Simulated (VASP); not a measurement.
# Ru (Fd-3m) in VASP: a series of runs

The runs below take Ru through electric field gradients, density of states, with PBE.

Program: VASP 6.6.1. These are calculated values, not measurements. Logs are shortened: lines on timing, memory, paths and dates and some standing lists are left out, and cuts for length are marked.

## 1. The crystal as given

Symmetry: Fd-3m, No. 227, cubic system. The conventional cell has a = 5.454 Å, b = 5.454 Å, c = 5.454 Å, α = 90.00°, β = 90.00°, γ = 90.00°. Around Ru (site symmetry -43m) lie 4 Ru at 2.36 Å.

This isn't the form of Ru at room conditions, which is hcp.

## 2. Electric field gradients, PBE (atom 2 (Ru) moved by [0.056569, 0.056569, 0.0] A, crystal datasets)

File INCAR:

```
SYSTEM = Ru
PREC     = Accurate       ! precision mode
ENCUT    = 520            ! plane-wave cutoff, eV
EDIFF    = 1E-8           ! SCF threshold, eV
ISMEAR   = -1             ! smearing method
SIGMA    = 0.03           ! smearing width, eV
LREAL    = .False.        ! projectors in reciprocal space
LASPH    = .True.         ! aspherical terms in the spheres
NELM     = 100            ! most SCF steps
ALGO     = Fast           ! electronic algorithm
ISIF     = 2              ! what is computed and relaxed
LWAVE    = .False.        ! write WAVECAR
LCHARG   = .False.        ! write CHGCAR
GGA      = PE             ! functional
LEFG     = .True.       
NBANDS   = 21             ! bands
```

File KPOINTS:

```
Automatic mesh
0
Gamma
  10 10 10
  0 0 0
```

File POSCAR:

```
Ru
1.0
    0.0000000000      2.7269856412      2.7269856412
    2.7269856412      0.0000000000      2.7269856412
    2.7269856412      2.7269856412      0.0000000000
Ru
2
Direct
    0.0000000000      0.0000000000      0.0000000000
    0.2500000000      0.2500000000      0.2707441503
```

Potentials or basis: VASP PAW PBE potentials, release 64 (Ru_pv).

The run is started by

```console
> cat potpaw_PBE.64/Ru_pv/POTCAR > POTCAR
> mpirun -np 1 vasp_std > vasp.out
```

OUTCAR:

```text
SYSTEM = Ru
   PREC = Accurate
   ENCUT = 520
   EDIFF = 1E-8
   ISMEAR = -1
   LREAL = .False.
   LASPH = .True.
   NELM = 100
   ISIF = 2
   GGA = PE

 ion  position               nearest neighbor table
   1  0.000  0.000  0.000-   2 2.30   2 2.36   2 2.36   2 2.43
   2  0.250  0.250  0.271-   1 2.30   1 2.36   1 2.36   1 2.43

  LATTYP: Found a face centered cubic cell.
 ALAT       =     5.4539712824

  Lattice vectors:

 A1 = (   0.0000000000,   2.7269856412,   2.7269856412)
 A2 = (   2.7269856412,   0.0000000000,   2.7269856412)
 A3 = (   2.7269856412,   2.7269856412,   0.0000000000)

Analysis of symmetry for initial positions (statically):
=====================================================================
 Subroutine PRICEL returns:
 Original cell was already a primitive cell.

 Routine SETGRP: Setting up the symmetry group for a
 face centered cubic supercell.

 Subroutine GETGRP returns: Found  4 space group operations
 (whereof  2 operations were pure point group operations)
 out of a pool of 48 trial point group operations.

The static configuration has the point symmetry C_1h.
 The point group associated with its full space group is C_2h.

Analysis of symmetry for dynamics (positions and initial velocities):
=====================================================================
 Subroutine PRICEL returns:
 Original cell was already a primitive cell.

 Routine SETGRP: Setting up the symmetry group for a
 face centered cubic supercell.

 Subroutine GETGRP returns: Found  4 space group operations
 (whereof  2 operations were pure point group operations)
 out of a pool of 48 trial point group operations.

The dynamic configuration has the point symmetry C_1h.
 The point group associated with its full space group is C_2h.

 Subroutine INISYM returns: Found  4 space group operations
 (whereof  2 operations are pure point group operations),
 and found     1 'primitive' translations

----------------------------------------------------------------------------------------

                                     Primitive cell

  volume of cell :      40.5582

  direct lattice vectors                    reciprocal lattice vectors
     0.000000000  2.726985641  2.726985641    -0.183352634  0.183352634  0.183352634
     2.726985641  0.000000000  2.726985641     0.183352634 -0.183352634  0.183352634
     2.726985641  2.726985641  0.000000000     0.183352634  0.183352634 -0.183352634

  length of vectors
     3.856540078  3.856540078  3.856540078     0.317576078  0.317576078  0.317576078

  position of ions in fractional coordinates (direct lattice)
     0.000000000  0.000000000  0.000000000
     0.250000000  0.250000000  0.270744150

  ion indices of the primitive-cell ions
   primitive index   ion index
                 1           1
                 2           2

----------------------------------------------------------------------------------------

 KPOINTS: Automatic mesh

Automatic generation of k-mesh.
 Grid dimensions read from file:
 generate k-points for:   10   10   10

 Generating k-lattice:

  Cartesian coordinates                     Fractional coordinates (reciprocal lattice)
    -0.018335263  0.018335263  0.018335263     0.100000000  0.000000000  0.000000000
     0.018335263 -0.018335263  0.018335263     0.000000000  0.100000000  0.000000000
     0.018335263  0.018335263 -0.018335263     0.000000000  0.000000000  0.100000000

  Length of vectors
     0.031757608  0.031757608  0.031757608

  Shift w.r.t. Gamma in fractional coordinates (k-lattice)
     0.000000000  0.000000000  0.000000000

 Subroutine IBZKPT returns following result:
 ===========================================

 Found    282 irreducible k-points:

 Following reciprocal coordinates:
            Coordinates               Weight
  0.000000  0.000000  0.000000      1.000000
  0.100000  0.000000  0.000000      4.000000
  0.000000  0.000000  0.100000      2.000000
  0.100000  0.100000  0.100000      2.000000
  0.200000  0.000000  0.000000      4.000000
  0.000000  0.000000  0.200000      2.000000
[... 16 lines left out ...]
  0.200000  0.100000  0.200000      4.000000
  0.100000 -0.100000 -0.100000      4.000000
 [... further k-points ...]
   k-points           NKPTS =    282   k-points in BZ     NKDIM =    282   number of bands    NBANDS=     21
   number of dos      NEDOS =    301   number of ions     NIONS =      2
   total plane-waves  NPLWV =  27000
   dimension x,y,z NGX =    30 NGY =   30 NGZ =   30
   dimension x,y,z NGXF=    60 NGYF=   60 NGZF=   60
   ions per type =               2
   NGX,Y,Z   is equivalent  to a cutoff of  12.93, 12.93, 12.93 a.u.
   NGXF,Y,Z  is equivalent  to a cutoff of  25.86, 25.86, 25.86 a.u.
 SYSTEM =  Ru
   PREC   = accura    normal or accurate (medium, high low for compatibility)
   ISTART =      0    job   : 0-new  1-cont  2-samecut
   ICHARG =      2    charge: 1-file 2-atom 10-const
   ISPIN  =      1    spin polarized calculation?
   LNONCOLLINEAR =      F non collinear calculations
   LSORBIT =      F    spin-orbit coupling
   LASPH  =      T    aspherical Exc in radial PAW
   ENCUT  =  520.0 eV  38.22 Ry    6.18 a.u.   7.17  7.17  7.17*2*pi/ulx,y,z
   NELM   =    100;   NELMIN=  2; NELMDL= -5     # of ELM steps
   EDIFF  = 0.1E-07   stopping-criterion for ELM
   LREAL  =      F    real-space projection
   EDIFFG = 0.1E-06   stopping-criterion for IOM
   NSW    =      0    number of steps for IOM
   IBRION =     -1    ionic relax: 0-MD 1-quasi-New 2-CG
   NFREE  =      0    steps in history (QN), initial steepest desc. (CG)
   ISIF   =      2    stress and relaxation
   ISYM   =      2    0-nonsym 1-usesym 2-fastsym
   POTIM  = 0.5000    time-step for ionic-motion
   TEBEG  =    0.0;   TEEND  =   0.0 temperature during run
   PSTRESS=    0.0 pullay stress
   NELECT =      28.0000    total number of electrons
   NUPDOWN=      -1.0000    fix difference up-down
   EMIN   =  10.00;   EMAX   =-10.00  energy-range for DOS
   EFERMI =   0.00;   METHOD = LEGACY
   ISMEAR =    -1;   SIGMA  =   0.03  broadening in eV -4-tet -1-fermi 0-gaus
   EFERMI_NEDOS =   21; number of points for ismear=-14 and -15
   IALGO  =     68    algorithm
   IMIX   =      4    mixing-type and parameters
     AMIX     =   0.40;   BMIX     =  1.00
     AMIX_MAG =   1.60;   BMIX_MAG =  1.00
  volume/ion in A,a.u.               =      20.28       136.85
  Fermi-wavevector in a.u.,A,eV,Ry     =   1.446887  2.734220 28.483557  2.093482
  Thomas-Fermi vector in A             =   2.564905
   LORBIT       =      0    0 simple, 1 ext, 2 COOP (PROOUT), +10 PAW based schemes
   GGA     = PE    functional components
   LHFCALC =     F    Hartree Fock is set to
   AEXX    =    0.0000 exact exchange contribution
   IVDW    =     0    specifies the selected vdW correction
   LEPSILON=     F    determine dielectric tensor
   LRPA    =     F    only Hartree local field effects (RPA)
 non-spin polarized calculation
 RMM-DIIS sequential band-by-band and
  energy-cutoff  :      520.00
  volume of cell :       40.56
 maximum number of plane-waves:      1106
 NGX is ok and might be reduce to    30
   NGX = 15   NGY = 15   NGZ = 15

 number of electron      28.0000002 magnetization

 Free energy of the ion-electron system (eV)
  ---------------------------------------------------
  ext. energy  EPLUGINS =         0.00000000
  ---------------------------------------------------
  free energy    TOTEN  =       -16.05285123 eV

  energy without entropy =      -16.04614014  energy(sigma->0) =      -16.04949568

 E-fermi :   7.0055     XC(G=0): -11.3354

 val. band max:        7.0045034024   @ k =   0.5000   0.2000   0.1000
 cond. band min:       7.0056293630   @ k =   0.1000  -0.2000  -0.3000
 fundamental gap:      0.0011259606
 Fermi energy:         7.0055243920

 k-point     1 :       0.0000    0.0000    0.0000
  band No.  band energies     occupation
      1     -36.3251      2.00000
      2     -36.0969      2.00000
      3     -35.9259      2.00000
      4     -35.3010      2.00000
      5     -35.2362      2.00000
      6     -35.1624      2.00000
[... 13 lines left out ...]
     20      20.0848      0.00000
     21      20.1240      0.00000

 k-point     2 :       0.1000    0.0000    0.0000
  band No.  band energies     occupation
      1     -36.3299      2.00000
      2     -36.0993      2.00000
      3     -35.9374      2.00000
      4     -35.2923      2.00000
      5     -35.2341      2.00000
      6     -35.1545      2.00000
[... 13 lines left out ...]
     20      19.6491      0.00000
     21      19.8856      0.00000

 k-point     3 :       0.0000    0.0000    0.1000
  band No.  band energies     occupation
      1     -36.3186      2.00000
      2     -36.1104      2.00000
      3     -35.9407      2.00000
      4     -35.2868      2.00000
      5     -35.2219      2.00000
      6     -35.1685      2.00000
[... 13 lines left out ...]
     20      19.8793      0.00000
     21      19.9455      0.00000

 k-point     4 :       0.1000    0.1000    0.1000
  band No.  band energies     occupation
      1     -36.3313      2.00000
      2     -36.1045      2.00000
      3     -35.9306      2.00000
      4     -35.2981      2.00000
      5     -35.2284      2.00000
      6     -35.1550      2.00000
[... 13 lines left out ...]
     20      19.6278      0.00000
     21      19.7903      0.00000

 k-point     5 :       0.2000    0.0000    0.0000
  band No.  band energies     occupation
      1     -36.3432      2.00000
      2     -36.1034      2.00000
      3     -35.9669      2.00000
      4     -35.2733      2.00000
      5     -35.2275      2.00000
      6     -35.1328      2.00000
[... 13 lines left out ...]
     20      19.0608      0.00000
     21      19.1703      0.00000
[... 382 lines left out ...]
     20      18.1954      0.00000
     21      19.8814      0.00000

 k-point    22 :       0.1000    0.1000   -0.1000
  band No.  band energies     occupation
      1     -36.3024      2.00000
      2     -36.1541      2.00000
      3     -35.9548      2.00000
      4     -35.2877      2.00000
      5     -35.1757      2.00000
      6     -35.1709      2.00000
[... 13 lines left out ...]
     20      18.1799      0.00000
     21      19.7784      0.00000

 k-point    23 :       0.2000    0.1000    0.2000
  band No.  band energies     occupation
      1     -36.3464      2.00000
      2     -36.1157      2.00000
      3     -35.9446      2.00000
      4     -35.3041      2.00000
      5     -35.2040      2.00000
      6     -35.1332      2.00000
[... 13 lines left out ...]
     20      18.2456      0.00000
     21      19.7396      0.00000

 k-point    24 :       0.1000   -0.1000   -0.1000
  band No.  band energies     occupation
      1     -36.3441      2.00000
      2     -36.0939      2.00000
      3     -35.9700      2.00000
      4     -35.2850      2.00000
      5     -35.2243      2.00000
      6     -35.1293      2.00000
[... 13 lines left out ...]
     20      18.2105      0.00000
     21      19.7096      0.00000

 [... further k-points ...]
[... 5 lines left out ...]
  --------------------------------------------------------------------------------------
  -------------------------------------------------------------------------------------
  Total        0.1426142      0.1426142      0.2223308     -0.0169100     -0.7648914     -0.7648914
  in kB        5.6337141      5.6337141      8.7827725     -0.6679986    -30.2156414    -30.2156411
  external PRESSURE =       6.6834002 kB  Pullay stress =       0.0000000 kB

 VOLUME and BASIS-vectors are now :
 -----------------------------------------------------------------------------
  energy-cutoff  :      520.00
  volume of cell :       40.56
      direct lattice vectors                 reciprocal lattice vectors
     0.000000000  2.726985641  2.726985641    -0.183352634  0.183352634  0.183352634
     2.726985641  0.000000000  2.726985641     0.183352634 -0.183352634  0.183352634
     2.726985641  2.726985641  0.000000000     0.183352634  0.183352634 -0.183352634

 POSITION                                       TOTAL-FORCE (eV/Angst)
 -----------------------------------------------------------------------------------
      0.00000      0.00000      0.00000         0.740899      0.740899     -0.097171
      1.42006      1.42006      1.36349        -0.740899     -0.740899      0.097171
 -----------------------------------------------------------------------------------
    total drift:                                0.000019      0.000019      0.000006

  FREE ENERGIE OF THE ION-ELECTRON SYSTEM (eV)
  ---------------------------------------------------
  free  energy   TOTEN  =       -16.0528512311 eV

  energy  without entropy=      -16.0461401367  energy(sigma->0) =      -16.04949568

 Electric field gradients (V/A^2)
---------------------------------------------------------------------
 ion       V_xx      V_yy      V_zz      V_xy      V_xz      V_yz
---------------------------------------------------------------------
   1       0.243     0.243    -0.486     3.825   -15.772   -15.772
   2       0.243     0.243    -0.486     3.825   -15.771   -15.771
---------------------------------------------------------------------

 Electric field gradients after diagonalization (V/A^2)
 (convention: |V_zz| > |V_xx| > |V_yy|)
----------------------------------------------------------------------
 ion       V_xx      V_yy      V_zz     asymmetry (V_yy - V_xx)/ V_zz
----------------------------------------------------------------------
   1     -20.629    -3.583    24.212       0.704
   2     -20.629    -3.582    24.211       0.704
----------------------------------------------------------------------

           NMR quadrupolar parameters

 Cq : quadrupolar parameter    Cq=e*Q*V_zz/h
 eta: asymmetry parameters     (V_yy - V_xx)/ V_zz
 Q  : nuclear electric quadrupole moment in mb (millibarn)
----------------------------------------------------------------------
 ion       Cq(MHz)       eta       Q (mb)
----------------------------------------------------------------------
   1       0.059       0.704       1.000
   2       0.059       0.704       1.000
----------------------------------------------------------------------
```

It took 3.6 min on 1 thread of Intel Xeon Platinum 8559C (Emerald Rapids), shared host; peak memory 0.3 GiB.

Results:

```
Free energy            : -16.0529 eV
Pressure               : 0.7 GPa
Largest force          : 1.052 eV/Å
Band gap on the k mesh : none (metal or under the smearing width)
```

Forces in eV/Å, atoms in the order of the input:
```
Ru   0.741  0.741 -0.097
Ru  -0.741 -0.741  0.097
```

Stress tensor (GPa, compression positive):
```
 0.56 -0.07 -3.02
-0.07  0.56 -3.02
-3.02 -3.02  0.88
```

Electric field gradients, principal values (V/Å²):
| atom | Vxx | Vyy | Vzz |
| --- | --- | --- | --- |
| 1 Ru | -3.583 | -20.629 | 24.212 |
| 2 Ru | -3.582 | -20.629 | 24.211 |

Caveat: forces of over 1 eV/Å show positions far from the minimum, so gaps and moduli don't describe the material at rest.

## 3. Density of states, PBE

Changes to POSCAR since step 2:

```diff
@@ -9,2 +9,2 @@
     0.0000000000      0.0000000000      0.0000000000
-    0.2500000000      0.2500000000      0.2707441503
+    0.2500000000      0.2500000000      0.2500000000
```

File INCAR.step1:

```
SYSTEM = Ru
  PREC = Accurate
  ENCUT = 520
  EDIFF = 1E-6
  ISMEAR = -1
  SIGMA = 0.03
  LREAL = .False.
  LASPH = .True.
  NELM = 100
  ALGO = Normal
  ISIF = 2
  LWAVE = .False.
  LCHARG = .True.
  LMAXMIX = 4
  GGA = PE
  NBANDS = 21
```

File KPOINTS.step1:

```
regular mesh
0
Gamma
  10 10 10
  0 0 0
```

File INCAR.step2:

```
SYSTEM = Ru
  PREC = Accurate
  ENCUT = 520
  EDIFF = 1E-6
  ISMEAR = -5
  SIGMA = 0.03
  LREAL = .False.
  LASPH = .True.
  NELM = 100
  ALGO = Normal
  ISIF = 2
  LWAVE = .False.
  LCHARG = .False.
  LMAXMIX = 4
  GGA = PE
  LORBIT = 11
  NEDOS = 2001
  ICHARG = 11
```

File KPOINTS.step2:

```
regular mesh
0
Gamma
  15 15 15
  0 0 0
```

Potentials or basis: VASP PAW PBE potentials, release 64 (Ru_pv).

The run is started by

```console
> cat potpaw_PBE.64/Ru_pv/POTCAR > POTCAR
> cp INCAR.step1 INCAR
> cp KPOINTS.step1 KPOINTS
> mpirun -np 1 vasp_std > vasp.out
> cp INCAR.step2 INCAR
> cp KPOINTS.step2 KPOINTS
> mpirun -np 1 vasp_std > vasp.out
```

Wall time 49 s (1 thread of Intel Xeon Platinum 8488C (Sapphire Rapids), shared host); peak memory 0.21 GiB.

The run converged. Its results:

| Property | Result |
| --- | --- |
| Valence electrons inside the program's atomic spheres | Ru 12.75 |

Levels at points of the mesh, in eV from the Fermi level:
| k point | band 10 | band 11 | band 12 | band 13 | band 14 | band 15 | band 16 | band 17 | band 18 |
| --- | --- | --- | --- | --- | --- | --- | --- | --- | --- |
| (0.00, 0.00, 0.00) | -3.16 | -3.16 | -3.16 | -0.44 | -0.44 | -0.44 | 1.87 | 1.87 | 10.94 |

States per cell in windows of 1 eV (zero at the Fermi level; states under -8 eV left out):
```csv
from (eV),total,Ru1_d,Ru2_d,Ru1_s,Ru2_s,Ru1_p,Ru2_p
-8.0,0.00,0.00,0.00,0.00,0.00,0.00,0.00
-7.0,0.00,0.00,0.00,0.00,0.00,0.00,0.00
-6.0,0.04,0.00,0.00,0.01,0.01,0.00,0.00
-5.0,3.21,1.20,1.20,0.07,0.07,0.01,0.01
-4.0,3.86,1.59,1.59,0.07,0.07,0.03,0.03
-3.0,4.21,1.56,1.56,0.22,0.22,0.06,0.06
-2.0,2.63,0.95,0.95,0.07,0.07,0.08,0.08
-1.0,2.28,0.86,0.86,0.01,0.01,0.07,0.07
0.0,1.42,0.51,0.51,0.01,0.01,0.04,0.04
1.0,3.01,1.23,1.23,0.02,0.02,0.06,0.06
2.0,1.48,0.60,0.60,0.02,0.02,0.02,0.02
3.0,0.86,0.18,0.18,0.06,0.06,0.05,0.05
4.0,0.39,0.07,0.07,0.03,0.03,0.03,0.03
5.0,0.28,0.04,0.04,0.02,0.02,0.03,0.03
6.0,0.19,0.03,0.03,0.01,0.01,0.02,0.02
7.0,0.13,0.02,0.02,0.01,0.01,0.01,0.01
```

Caveat: tetrahedron occupations give inexact forces and stress in metals.
